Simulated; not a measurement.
A crystal relaxed with r2SCAN has space group P-43m (No. 215) and a = 4.465 Å.

```tsv
atom	site	x	y	z
Xx	1a	0.0000	0.0000	0.0000
N	4e	0.2447	0.2447	0.2447
Ga	3c	0.5000	0.5000	0.0000
```

r2SCAN gives a direct gap of 2.82 eV at Γ. With HSE06 the gap is 3.63 eV and direct, at Γ. The PBE gap is direct at Γ: 2.36 eV. Meshes: r2SCAN 6×6×6, HSE06 4×4×4, PBE 6×6×6. r2SCAN's ε∞ is 5.1 in all directions.

Question: Which element is Xx?
A. Tl
B. B
C. Al
D. In

Answer: C. Xx is Al: AlGa3N4, ordered on the zincblende lattice (P-43m) with 8 atoms a cell. Al has 4 N at 1.89 Å; N has 1 Al at 1.89 Å and 3 Ga at 1.95 Å; Ga has 4 N at 1.95 Å.

No spin polarisation and no zero-point or thermal motion; the cell was built from a prototype and may be hypothetical.

The meshes of the hybrids are coarse, so their gaps aren't converged to the digits shown.

Time and hardware: 7 timed runs behind this (inputs of 8 atoms) took 4.3 to 64 s of wall time each (median 17 s), on 4 threads of Arm Neoverse V2. The hosts were shared with other jobs. The program was a development build.
